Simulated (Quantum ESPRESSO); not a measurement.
# WC (Cmmm) in Quantum ESPRESSO: further runs

One crystal, WC, is run at these levels: PBEsol; tasks: Wannier functions.

All numbers are computed with Quantum ESPRESSO 7.5; they aren't measurements. Logs are shortened: lines on timing, memory, paths and dates and some standing lists are left out, and cuts for length are marked.

**1. The structure**

Symmetry: Cmmm, No. 65, orthorhombic system. The conventional cell has a = 3.281 Å, b = 4.236 Å, c = 4.309 Å, α = 90.00°, β = 90.00°, γ = 90.00°. W (site symmetry mmm) is surrounded by 4 W at 2.68 Å and 8 C at 2.71 to 3.02 Å. Around C (site symmetry mmm) lie 4 C at 2.68 Å and 8 W at 2.71 to 3.02 Å.

The cell was built by a generator and needn't be a form met in nature.

**2. Wannier functions, PBEsol**

The input, pw.in:

```
&CONTROL
  calculation = 'scf'
  prefix = 'pwscf'
  outdir = './tmp'
  pseudo_dir = './pseudo'
  tprnfor = .true.
  tstress = .true.
  disk_io = 'low'
/
&SYSTEM
  ibrav = 0
  celldm(1) = 8
  nat = 2
  ntyp = 2
  ecutwfc = 82
  nbnd = 15
  occupations = 'smearing'
  smearing = 'fd'
  degauss = 0.00367493
/
&ELECTRONS
  conv_thr = 4d-10
  electron_maxstep = 120
  mixing_beta = 0.5
/
ATOMIC_SPECIES
W    183.8400 W.upf
C     12.0110 C.upf
CELL_PARAMETERS alat
  0.3874756121869  -0.5003139440722   0.0000000000000
  0.3874756121869   0.5003139440722   0.0000000000000
  0.0000000000000   0.0000000000000   1.0179532043354
ATOMIC_POSITIONS crystal
W      0.5000000000    0.5000000000    0.5000000000
C      0.0000000000    0.0000000000    0.0000000000
K_POINTS automatic
8 8 5 0 0 0
```

The input, nscf.in:

```
&CONTROL
  calculation = 'nscf'
  prefix = 'pwscf'
  outdir = './tmp'
  pseudo_dir = './pseudo'
  disk_io = 'low'
/
&SYSTEM
  ibrav = 0
  celldm(1) = 8
  nat = 2
  ntyp = 2
  ecutwfc = 82
  nbnd = 26
  occupations = 'smearing'
  smearing = 'fd'
  degauss = 0.00367493
  nosym = .true.
  noinv = .true.
/
&ELECTRONS
  conv_thr = 1d-09
  electron_maxstep = 120
  mixing_beta = 0.5
  diago_full_acc = .true.
  startingwfc = 'random'
/
ATOMIC_SPECIES
W    183.8400 W.upf
C     12.0110 C.upf
CELL_PARAMETERS alat
  0.3874756121869  -0.5003139440722   0.0000000000000
  0.3874756121869   0.5003139440722   0.0000000000000
  0.0000000000000   0.0000000000000   1.0179532043354
ATOMIC_POSITIONS crystal
W      0.5000000000    0.5000000000    0.5000000000
C      0.0000000000    0.0000000000    0.0000000000
K_POINTS crystal
144
  0.00000000   0.00000000   0.00000000 6.94444444e-03
  0.00000000   0.00000000   0.25000000 6.94444444e-03
  0.00000000   0.00000000   0.50000000 6.94444444e-03
  0.00000000   0.00000000   0.75000000 6.94444444e-03
  0.00000000   0.16666667   0.00000000 6.94444444e-03
  0.00000000   0.16666667   0.25000000 6.94444444e-03
[... 136 lines left out ...]
  0.83333333   0.83333333   0.50000000 6.94444444e-03
  0.83333333   0.83333333   0.75000000 6.94444444e-03
```

The input, pw2wan.in:

```
&INPUTPP
  prefix = 'pwscf'
  outdir = './tmp'
  seedname = 'w'
  write_mmn = .true.
  write_amn = .true.
/
```

The input, bands.in:

```
&CONTROL
  calculation = 'bands'
  prefix = 'pwscf'
  outdir = './tmp'
  pseudo_dir = './pseudo'
  disk_io = 'low'
/
&SYSTEM
  ibrav = 0
  celldm(1) = 8
  nat = 2
  ntyp = 2
  ecutwfc = 82
  nbnd = 26
  occupations = 'smearing'
  smearing = 'fd'
  degauss = 0.00367493
/
&ELECTRONS
  conv_thr = 1d-08
  electron_maxstep = 120
  mixing_beta = 0.5
  diago_full_acc = .true.
  startingwfc = 'random'
/
ATOMIC_SPECIES
W    183.8400 W.upf
C     12.0110 C.upf
CELL_PARAMETERS alat
  0.3874756121869  -0.5003139440722   0.0000000000000
  0.3874756121869   0.5003139440722   0.0000000000000
  0.0000000000000   0.0000000000000   1.0179532043354
ATOMIC_POSITIONS crystal
W      0.5000000000    0.5000000000    0.5000000000
C      0.0000000000    0.0000000000    0.0000000000
K_POINTS crystal
70
  0.00000000   0.00000000   0.00000000 1
  0.04443900   0.04443900   0.00000000 1
  0.08887800   0.08887800   0.00000000 1
  0.13331600   0.13331600   0.00000000 1
  0.17775500   0.17775500   0.00000000 1
  0.22219400   0.22219400   0.00000000 1
[... 62 lines left out ...]
 -0.44444400   0.44444400   0.50000000 1
 -0.50000000   0.50000000   0.50000000 1
```

The input, w.win:

```
num_wann = 13
num_bands = 22
guiding_centres = true
dis_froz_max = 15.5
dis_num_iter = 600
dis_mix_ratio = 0.5
dis_conv_tol = 1.0d-9
num_iter = 1200
search_shells = 100
kmesh_tol = 1.0d-4
conv_tol = 1.0d-8
conv_window = 4
num_print_cycles = 200
fermi_energy = 13.5013
bands_plot = true
write_hr = true
mp_grid = 6 6 4
exclude_bands = 1-4
begin projections
W: s;p;d
C: s;p
end projections
begin unit_cell_cart
ang
  1.6403461100  -2.1180379000   0.0000000000
  1.6403461100   2.1180379000   0.0000000000
  0.0000000000   0.0000000000   4.3094211000
end unit_cell_cart
begin atoms_frac
W    0.5000000000   0.5000000000   0.5000000000
C    0.0000000000   0.0000000000   0.0000000000
end atoms_frac
begin kpoint_path
G   0.0000000000   0.0000000000   0.0000000000  X   0.3999489885   0.3999489885   0.0000000000
X   0.3999489885   0.3999489885   0.0000000000  S   0.0000000000   0.5000000000   0.0000000000
S   0.0000000000   0.5000000000   0.0000000000  R   0.0000000000   0.5000000000   0.5000000000
R   0.0000000000   0.5000000000   0.5000000000  A   0.3999489885   0.3999489885   0.5000000000
A   0.3999489885   0.3999489885   0.5000000000  Z   0.0000000000   0.0000000000   0.5000000000
Z   0.0000000000   0.0000000000   0.5000000000  G   0.0000000000   0.0000000000   0.0000000000
G   0.0000000000   0.0000000000   0.0000000000  Y  -0.5000000000   0.5000000000   0.0000000000
Y  -0.5000000000   0.5000000000   0.0000000000  X1  -0.3999489885   0.6000510115   0.0000000000
X1  -0.3999489885   0.6000510115   0.0000000000  A1  -0.3999489885   0.6000510115   0.5000000000
A1  -0.3999489885   0.6000510115   0.5000000000  T  -0.5000000000   0.5000000000   0.5000000000
T  -0.5000000000   0.5000000000   0.5000000000  Y  -0.5000000000   0.5000000000   0.0000000000
Z   0.0000000000   0.0000000000   0.5000000000  T  -0.5000000000   0.5000000000   0.5000000000
end kpoint_path
bands_num_points = 9
begin kpoints
  0.00000000   0.00000000   0.00000000
  0.00000000   0.00000000   0.25000000
  0.00000000   0.00000000   0.50000000
  0.00000000   0.00000000   0.75000000
  0.00000000   0.16666667   0.00000000
  0.00000000   0.16666667   0.25000000
[... 136 lines left out ...]
  0.83333333   0.83333333   0.50000000
  0.83333333   0.83333333   0.75000000
end kpoints
```

Potentials or basis: PseudoDojo 0.4.1 SR PBEsol standard.

Launch:

```console
> OMP_NUM_THREADS=1 pw.x -in pw.in > pw.out
> OMP_NUM_THREADS=1 pw.x -in nscf.in > nscf.out
> wannier90.x -pp w
> OMP_NUM_THREADS=1 pw2wannier90.x -in pw2wan.in > pw2wan.out
> wannier90.x w
> OMP_NUM_THREADS=1 pw.x -in bands.in > bands.out
```

pw.out:

```text
This program is part of the open-source Quantum ESPRESSO suite
     for quantum simulation of materials; please cite
[... 9 lines left out ...]
     --------------------
     sticks:   dense  smooth     PW     G-vecs:    dense   smooth      PW
     Sum         651     651    201                20329    20329    3499

     Using Slab Decomposition

     bravais-lattice index     =            0
     lattice parameter (alat)  =       8.0000  a.u.
     unit-cell volume          =     202.0760 (a.u.)^3
     number of atoms/cell      =            2
     number of atomic types    =            2
     number of electrons       =        18.00
     number of Kohn-Sham states=           15
     kinetic-energy cutoff     =      82.0000  Ry
     charge density cutoff     =     328.0000  Ry
     scf convergence threshold =      4.0E-10
     mixing beta               =       0.5000
     number of iterations used =            8  plain     mixing
     Exchange-correlation= PBESOL
                           (   1   4  10   8   0   0   0)

     celldm(1)=   8.000000  celldm(2)=   0.000000  celldm(3)=   0.000000
     celldm(4)=   0.000000  celldm(5)=   0.000000  celldm(6)=   0.000000

     crystal axes: (cart. coord. in units of alat)
               a(1) = (   0.387476  -0.500314   0.000000 )
               a(2) = (   0.387476   0.500314   0.000000 )
               a(3) = (   0.000000   0.000000   1.017953 )

     reciprocal axes: (cart. coord. in units 2 pi/alat)
               b(1) = (  1.290404 -0.999373  0.000000 )
               b(2) = (  1.290404  0.999373 -0.000000 )
               b(3) = ( -0.000000  0.000000  0.982363 )

     PseudoPot. # 1 for W  read from file:
     W.upf
     Pseudo is Norm-conserving + core correction, Zval = 14.0
     Generated using ONCVPSP code by D. R. Hamann
     Using radial grid of 1396 points,  8 beta functions with:
                l(1) =   0
                l(2) =   0
                l(3) =   1
                l(4) =   1
                l(5) =   2
                l(6) =   2
                l(7) =   3
                l(8) =   3

     PseudoPot. # 2 for C  read from file:
     C.upf
     Pseudo is Norm-conserving + core correction, Zval =  4.0
     Generated using ONCVPSP code by D. R. Hamann
     Using radial grid of 1248 points,  4 beta functions with:
                l(1) =   0
                l(2) =   0
                l(3) =   1
                l(4) =   1

     atomic species   valence    mass     pseudopotential
     W                14.00   183.84000     W ( 1.00)
     C                 4.00    12.01100     C ( 1.00)

      8 Sym. Ops., with inversion, found

   Cartesian axes

     site n.     atom                  positions (alat units)
         1        W      tau(   1) = (   0.3874756   0.0000000   0.5089766  )
         2        C      tau(   2) = (   0.0000000   0.0000000   0.0000000  )

     number of k points=    63  Fermi-Dirac smearing, width (Ry)=  0.0037
                       cart. coord. in units 2pi/alat
        k(    1) = (   0.0000000   0.0000000   0.0000000), wk =   0.0062500
        k(    2) = (   0.0000000   0.0000000   0.1964727), wk =   0.0125000
        k(    3) = (   0.0000000   0.0000000   0.3929454), wk =   0.0125000
        k(    4) = (   0.1613005   0.1249216   0.0000000), wk =   0.0250000
        k(    5) = (   0.1613005   0.1249216   0.1964727), wk =   0.0500000
        k(    6) = (   0.1613005   0.1249216   0.3929454), wk =   0.0500000
[... 55 lines left out ...]
        k(   62) = (  -1.2904038   0.0000000   0.1964727), wk =   0.0125000
        k(   63) = (  -1.2904038   0.0000000   0.3929454), wk =   0.0125000

     Dense  grid:    20329 G-vectors     FFT dimensions: (  30,  30,  48)

     Initial potential from superposition of free atoms

     starting charge      17.9995, renormalised to      18.0000
     Starting wfcs are   14 randomized atomic wfcs +    1 random wfcs

     Self-consistent Calculation

     iteration #  1     ecut=    82.00 Ry     beta= 0.50
     Davidson diagonalization with overlap
     ethr =  1.00E-02,  avg # of iterations =  3.9

     Threshold (ethr) on eigenvalues was too large:
     Diagonalizing with lowered threshold

     Davidson diagonalization with overlap
     ethr =  5.76E-04,  avg # of iterations =  1.2

     total energy              =    -163.22933021 Ry
     estimated scf accuracy    <       0.10550958 Ry

     iteration #  2     ecut=    82.00 Ry     beta= 0.50
     Davidson diagonalization with overlap
     ethr =  5.86E-04,  avg # of iterations =  2.0

     total energy              =    -163.21538422 Ry
     estimated scf accuracy    <       0.28233554 Ry

     iteration #  3     ecut=    82.00 Ry     beta= 0.50
     Davidson diagonalization with overlap
     ethr =  5.86E-04,  avg # of iterations =  1.2

     total energy              =    -163.25764075 Ry
     estimated scf accuracy    <       0.01583599 Ry
[... 33 lines left out ...]
     total energy              =    -163.25935333 Ry
     estimated scf accuracy    <       0.00000002 Ry

     iteration #  9     ecut=    82.00 Ry     beta= 0.50
     Davidson diagonalization with overlap
     ethr =  8.81E-11,  avg # of iterations =  2.1

     total energy              =    -163.25935333 Ry
     estimated scf accuracy    <          1.2E-09 Ry

     iteration # 10     ecut=    82.00 Ry     beta= 0.50
     Davidson diagonalization with overlap
     ethr =  6.43E-12,  avg # of iterations =  3.2

     End of self-consistent calculation

          k = 0.0000 0.0000 0.0000 (  2565 PWs)   bands (ev):

   -61.1654 -25.4421 -24.8143 -24.5450   1.2392   7.9940  10.2094  10.3098
    15.3944  15.6215  15.6717  16.2591  16.2993  16.4551  25.0987

          k = 0.0000 0.0000 0.1965 (  2551 PWs)   bands (ev):

   -61.1654 -25.4447 -24.8142 -24.5449   1.5067   7.0965  10.2186  10.6049
    14.4226  15.8942  16.0811  16.8302  16.8588  16.9012  24.2811

          k = 0.0000 0.0000 0.3929 (  2540 PWs)   bands (ev):

   -61.1654 -25.4488 -24.8140 -24.5448   2.0746   5.8231  10.2334  10.8621
    13.8363  15.6326  16.1668  17.1860  17.8399  19.0058  22.3256

          k = 0.1613 0.1249 0.0000 (  2539 PWs)   bands (ev):

   -61.1537 -25.4234 -24.9124 -24.6109   1.5486   8.5000  10.0907  10.4969
    14.1337  15.6080  15.6444  16.0284  16.5701  16.7317  24.7896
[... 268 lines left out ...]
   -61.0368 -25.5908 -25.3573 -25.2466   4.4848   9.6064  10.5496  11.8194
    12.8960  13.1335  14.2310  14.5567  17.1976  17.5775  25.5012

          k = 0.0000-0.7495 0.1965 (  2518 PWs)   bands (ev):

   -61.0368 -25.5906 -25.3572 -25.2482   4.6271   8.9535  10.9891  11.5868
    11.7579  14.2446  14.6466  15.4061  17.1708  17.5538  23.5083

          k = 0.0000-0.7495 0.3929 (  2518 PWs)   bands (ev):

   -61.0368 -25.5902 -25.3569 -25.2507   4.8945   8.3257  10.3251  11.0952
    12.7128  14.5331  15.3376  16.1240  17.0234  18.1950  22.2037

          k =-1.2904 0.0000 0.0000 (  2548 PWs)   bands (ev):

   -61.0146 -25.7562 -25.4458 -25.2127   5.3039   9.8429  10.1742  10.9544
    12.6287  12.8265  13.3455  14.5435  19.7055  20.3914  24.0356

          k =-1.2904 0.0000 0.1965 (  2542 PWs)   bands (ev):

   -61.0146 -25.7560 -25.4456 -25.2141   5.5337   9.1906   9.2245  11.4294
    12.3866  13.3564  14.4362  15.5627  19.6510  19.7063  23.0962

          k =-1.2904 0.0000 0.3929 (  2512 PWs)   bands (ev):

   -61.0145 -25.7556 -25.4452 -25.2164   6.0830   8.1057   8.5726  10.7479
    13.6931  14.2097  15.9556  16.9559  18.0934  19.7077  21.3988

     the Fermi energy is    13.5013 ev

!    total energy              =    -163.25935333 Ry
     estimated scf accuracy    <          2.3E-10 Ry
     smearing contrib. (-TS)   =      -0.00122728 Ry
     internal energy E=F+TS    =    -163.25812605 Ry

     The total energy is F=E-TS. E is the sum of the following terms:
     one-electron contribution =     -39.76317294 Ry
     hartree contribution      =      26.55232199 Ry
     xc contribution           =     -36.50362007 Ry
     ewald contribution        =    -113.54365502 Ry

     convergence has been achieved in  10 iterations

     Forces acting on atoms (cartesian axes, Ry/au):

     atom    1 type  1   force =     0.00000000    0.00000000    0.00000000
     atom    2 type  2   force =     0.00000000    0.00000000    0.00000000

     Total force =     0.000000     Total SCF correction =     0.000000

     Computing stress (Cartesian axis) and pressure

          total   stress  (Ry/bohr**3)                   (kbar)     P=     -369.57
  -0.00277915   0.00000000   0.00000000         -408.83        0.00        0.00
   0.00000000  -0.00057110   0.00000000            0.00      -84.01        0.00
   0.00000000   0.00000000  -0.00418667            0.00        0.00     -615.88

=------------------------------------------------------------------------------=
   JOB DONE.
=------------------------------------------------------------------------------=
```

It took 2.9 min on 1 thread of Intel Xeon 6975P-C (Granite Rapids), shared host; peak memory 0.17 GiB.

What came out:

```yaml
Free_energy: -2221.2567 eV
Pressure: -37.0 GPa
Band_gap_on_the_k_mesh: none (metal or under the smearing width)
Total_Wannier_spread: 14.48 Å² over 13 functions
RMS_miss_of_the_Wannier_bands: 0.011 eV
```

Stress tensor (GPa, compression positive):
```
-40.88   0.00   0.00
  0.00  -8.40   0.00
  0.00   0.00 -61.59
```

Levels at the corners of the path, in eV from the Fermi level:
| point | band 5 | band 6 | band 7 | band 8 | band 9 | band 10 | band 11 | band 12 | band 13 | band 14 |
| --- | --- | --- | --- | --- | --- | --- | --- | --- | --- | --- |
| Γ | -12.26 | -5.51 | -3.29 | -3.19 | 1.89 | 2.12 | 2.17 | 2.76 | 2.80 | 2.95 |
| X | -8.12 | -3.02 | -2.95 | -2.68 | -2.50 | -2.15 | 2.06 | 2.59 | 3.12 | 8.66 |
| S | -9.02 | -5.83 | -4.77 | -3.62 | 1.92 | 1.96 | 2.63 | 3.57 | 4.42 | 4.75 |
| R | -9.57 | -4.39 | -3.96 | -2.45 | -0.59 | 0.27 | 2.29 | 2.44 | 2.65 | 6.49 |
| A | -7.82 | -4.91 | -4.56 | -2.54 | 0.59 | 1.36 | 1.71 | 1.92 | 2.68 | 7.19 |
| Z | -11.30 | -7.91 | -3.27 | -2.61 | 0.26 | 2.10 | 2.67 | 3.73 | 4.49 | 6.19 |
| Γ | -12.26 | -5.51 | -3.29 | -3.19 | 1.89 | 2.12 | 2.17 | 2.76 | 2.80 | 2.95 |
| Y | -8.20 | -3.66 | -3.33 | -2.55 | -0.87 | -0.67 | -0.16 | 1.04 | 6.20 | 6.89 |
| X1 | -8.12 | -3.02 | -2.95 | -2.68 | -2.50 | -2.15 | 2.06 | 2.59 | 3.12 | 8.66 |
| A1 | -7.82 | -4.91 | -4.56 | -2.54 | 0.59 | 1.36 | 1.71 | 1.92 | 2.68 | 7.19 |
| T | -7.27 | -5.62 | -5.01 | -2.84 | 0.27 | 1.12 | 2.72 | 3.70 | 4.20 | 6.21 |
| Y | -8.20 | -3.66 | -3.33 | -2.55 | -0.87 | -0.67 | -0.16 | 1.04 | 6.20 | 6.89 |
| Z | -11.30 | -7.91 | -3.27 | -2.61 | 0.26 | 2.10 | 2.67 | 3.73 | 4.49 | 6.19 |
| T | -7.27 | -5.62 | -5.01 | -2.84 | 0.27 | 1.12 | 2.72 | 3.70 | 4.20 | 6.21 |

Wannier functions:
```
function  nearest atom  distance (Å)  spread (Å²)  on-site energy from the reference level (eV)
       1           1 W          0.76         1.42                                          5.10
       2           1 W          0.88         1.42                                          5.31
       3           1 W          0.67         1.37                                          4.02
       4           1 W          0.87         1.42                                          5.30
       5           1 W          0.02         1.09                                          1.38
       6           1 W          0.67         1.37                                          4.02
       7           1 W          0.87         1.42                                          5.30
       8           1 W          0.87         1.42                                          5.31
       9           1 W          0.03         1.01                                          1.81
      10           2 C          0.39         0.64                                         -0.77
      11           2 C          0.37         0.62                                         -0.47
      12           2 C          0.38         0.63                                         -0.69
      13           2 C          0.41         0.67                                         -1.39
```

Parts of the spread (Å²): invariant 11.71, diagonal 0.009, off-diagonal 2.77, total 14.48. Against the direct bands the interpolation misses by 11 meV (root mean square) and 72 meV at most, for states up to 1 eV over the reference level.

Caveat: the pressure on the cell as given is tens of GPa; spin-orbit coupling is left out, which moves the levels of the heavy elements; the Wannier minimisation didn't converge.

(Part 1 of 2 ends here.)
